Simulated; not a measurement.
Relaxed sheet of ZrSeS (a trial structure of the 1H type):

```xyz
3
Lattice="3.6034 0.0000 0.0000 -1.8017 3.1206 0.0000 0.0000 0.0000 32.0000" Properties=species:S:1:pos:R:3 pbc="T T F"
Zr    0.0000    0.0000   16.0829
S     0.0000    2.0804   17.5898
Se    0.0000    2.0804   14.3273
```

The calculation used an electronic-structure code, DFT PBE+D3(BJ), scalar-relativistic, plane waves, PAW. Cutoff 420 eV; k points 9×9×1 on the computed 3-atom cell (Γ-centred); Gaussian smearing, width 0.02 eV; no spin polarisation. The sheet is isolated along c (Coulomb cut-off).

Atoms relax at each strain; stress is positive in compression. Unstrained: gap 0.92 eV, thickness 3.262 Å.

Q: How does it respond to strain along x (y held) of -2, +2, +5 %?

A:
| strain (%) | ΔE (meV/cell) | σxx (N/m) | σyy (N/m) | gap | thickness (Å) |
| --- | --- | --- | --- | --- | --- |
| -2 | 11.4 | 1.67 | 0.58 | 0.80 eV | 3.282 |
| +2 | 10.9 | -1.52 | -0.60 | 0.87 eV | 3.243 |
| +5 | 64.3 | -3.49 | -1.44 | 0.83 eV | 3.214 |

An odd mesh misses points on the zone edge, so a gap read on it can be too wide.

Wall-clock times with 3 atoms in the input, where recorded: PBE+D3(BJ) cell relaxation, 52 s; PBE+D3(BJ) relaxation (3 runs), 1.7 to 2 min each. They ran on one thread (processor not recorded). Each time covers all that its run computed. The program was a development build.
